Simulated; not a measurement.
# 33S NMR of the central transition in K₃HS₂O₈

Cell: a Materials Project structure (computed, not necessarily an observed phase), ions relaxed with PBE at fixed cell.

```cif
data_structure
_symmetry_space_group_name_H-M 'P 1'
_symmetry_Int_Tables_number 1
_cell_length_a 5.6840
_cell_length_b 5.6840
_cell_length_c 7.8040
_cell_angle_alpha 107.159
_cell_angle_beta 107.159
_cell_angle_gamma 61.792
_cell_volume 208.64
loop_
_atom_site_label
_atom_site_type_symbol
_atom_site_fract_x
_atom_site_fract_y
_atom_site_fract_z
_atom_site_occupancy
K1 K 0.19980 0.19980 0.60771 1
K2 K 0.80020 0.80020 0.39229 1
K3 K 0.00000 0.00000 0.00000 1
H4 H 0.50000 0.50000 0.00000 1
S5 S 0.42177 0.42177 0.23572 1
S6 S 0.57823 0.57823 0.76428 1
O7 O 0.70188 0.28036 0.69538 1
O8 O 0.28036 0.70188 0.69538 1
O9 O 0.71752 0.71752 0.72851 1
O10 O 0.29812 0.71964 0.30462 1
O11 O 0.71964 0.29812 0.30462 1
O12 O 0.28248 0.28248 0.27149 1
O13 O 0.38314 0.38314 0.02444 1
O14 O 0.61686 0.61686 0.97556 1
```

Atoms are numbered from 1 in the order listed; like atoms form one site, named after its first atom.

The numbers come from a DFT calculation (r2SCAN, plane waves and PAW, scalar-relativistic, 500 eV cutoff, Γ-centred 4×4×3 k-points, Fermi–Dirac smearing 0.02 eV).

33S has I = 3/2 and Q = -69.40 mb (Pyykkö 2018); at 18.8 T its Larmor frequency is ν₀ = 61.5 MHz. Only the quadrupole interaction is simulated: positions count from each site's isotropic chemical shift, and shift anisotropy, dipolar and J coupling are left out.

Q: Simulate the second-order pattern (static powder, Gaussian broadening 2 kHz) of site S (4 O at 1.48–1.56 Å).

A: The calculation gives C_Q = -5.36 MHz and η = 0.14, so ν_Q = 2.68 MHz and the centre of gravity lies at -191 ppm (-11.7 kHz).

(offset (kHz), height): (-48.69, 0), (-46.71, 0), (-44.74, 17), (-42.76, 52), (-40.79, 60), (-38.81, 65), (-36.83, 74), (-34.86, 93), (-32.88, 100), (-30.90, 77), (-28.93, 65), (-26.95, 59), (-24.98, 55), (-23.00, 52), (-21.02, 49), (-19.05, 47), (-17.07, 46), (-15.09, 45), (-13.12, 44), (-11.14, 43), (-9.17, 43), (-7.19, 43), (-5.21, 43), (-3.24, 43), (-1.26, 42), (0.72, 36), (2.69, 34), (4.67, 35), (6.64, 37), (8.62, 39), (10.60, 41), (12.57, 45), (14.55, 51), (16.52, 60), (18.50, 84), (20.48, 96), (22.45, 62), (24.43, 18), (26.41, 0), (28.38, 0)

The largest force is 0.7 eV/Å, so the atoms aren't at the calculated equilibrium and relaxing them would move these values.

The run took 41 s of wall time (41 s of CPU time) and 1 GiB at its peak, on 1 thread of Arm Neoverse V1 (aarch64; 8 cores open to the job, memory cap 2.5 GiB, no GPU), a shared host with a load of 0.6 a core.
